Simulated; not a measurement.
Rb$_{2}$Lu$_{2}$S$_{3}$: reading a single point

```
Lu S Rb
1.0
     5.87459    3.39213   -0.04500
    -2.01902    3.49748   -0.04540
     0.03080   -2.41387    7.50862
Lu S Rb
2 3 2
Direct
  0.24505 0.73680 0.49069
  0.75970 0.28105 0.51136
  0.62275 0.86416 0.67497
  0.39845 0.17943 0.32301
  0.86171 0.61540 0.29940
  0.00450 0.02610 0.98804
  0.49171 0.48273 0.98568
```

The numbers come from plane-wave PAW DFT: PBEsol, collinear spin, 420 eV, 3×5×3 (shifted by 0, 0.5, 0.5 steps) k points, cold occupations (width 0.0147 eV). Nothing was relaxed.

The state carries no moments; the state need not be the lowest.

**Forces.** The largest is on S5: 1.14 eV/Å, components (0.43, 1.03, 0.23). It makes 125° with the line to a nearest neighbour, Lu2 at 2.59 Å.
**Charges.** Bader charges in e: Rb +0.68 to +0.72, Lu +1.23 to +1.44, S -1.38 to -1.33. In the mean Lu gives up most and S takes most.
**Band edges.** Within 0.7 eV of the edges, the states project mainly on Lu d (39 %), Lu s (19 %) and Rb s (15 %) below the gap and on Lu d (69 %) above it.
**Stress.** The pressure is -0.6 GPa (compression positive), so with the atoms held at these fractions the cell would first shrink; the forces are large, so a full relaxation may end otherwise. The principal stresses -1.5, -0.9, 0.4 GPa differ, so its shape would change too.
**Electronic structure.** The gap on the k mesh is 0.29 eV; the mesh may miss the band edges, so the true gap of this level can be smaller.
**Contacts.** Lu–S at 2.58 Å: least valence density 0.41 e/Å³ and ELF 0.24 there. Rb–S at 3.17 Å: least valence density 0.12 e/Å³ and ELF 0.07 there, a closed-shell (ionic or weak) contact. Both are smooth PAW fields, read partly inside the augmentation spheres.
**Formation energy.** -1.39 eV an atom against the elements' usual phases (free molecules for gases, crystals otherwise, with no correction for O₂ or N₂), so it is bound against them; other compounds may still compete. Relaxing would lower it.

Origin: a cell with a point defect, so it need not be a known compound. Caveats: the input typed no starting moments; an odd or shifted mesh can miss the band edges, so this level's true gap may be smaller.

Time and hardware: the run behind this (7 atoms in its input) took 93 s of wall time on one thread (processor not recorded). The program was a development build.
